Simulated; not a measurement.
Level of theory: DFT PBE, scalar-relativistic, plane waves, PAW. All cells share a 420 eV cutoff and Γ-centred k meshes spaced at most about 0.3 Å⁻¹ (about 0.25 or finer for metals, 2π included). No spin polarisation.

These are static total energies at zero pressure.

Two forms of Sc3Cu were relaxed alike.

A. Space group Pm-3m (No. 221), cubic, a = 4.345 Å. Sc has 4 Cu at 3.07 Å and 8 Sc at 3.07 Å; Cu has 12 Sc at 3.07 Å.

B. Space group P-6m2 (No. 187), hexagonal, a = 3.331 Å, c = 9.125 Å. Sc on a site of symmetry 3m has 3 Cu at 2.74 Å and 9 Sc at 3.25–3.33 Å; around Sc on a site of symmetry -6m2 lie 12 Sc at 3.25–3.33 Å; Cu is surrounded by 6 Sc at 2.74 Å and 6 Cu at 3.33 Å.

Question: Which is lower in energy, and by how much?

Answer: B is lower, by 25 meV/atom. A has the Cu3Au (L1_2) type, space group Pm-3m (No. 221), 20.5 Å³/atom and no gap on its mesh; B has Sc and Cu ordered on dhcp sites, space group P-6m2 (No. 187), 21.9 Å³/atom and no gap. Counting all near atoms (those within 1.25 times the shortest distance at each site; a plus sign parts nearer from farther groups; a slash parts the counts of unlike sites), A has Sc 12, Cu 12 and B has Sc 12/3+9, Cu 6+6. The lower one is the more open, so pressure narrows the difference. Both come from invented guesses. Shaken at random and relaxed again, A came back.

For metals, differences of a few meV/atom aren't resolved. Cells without such a test can be saddle points.
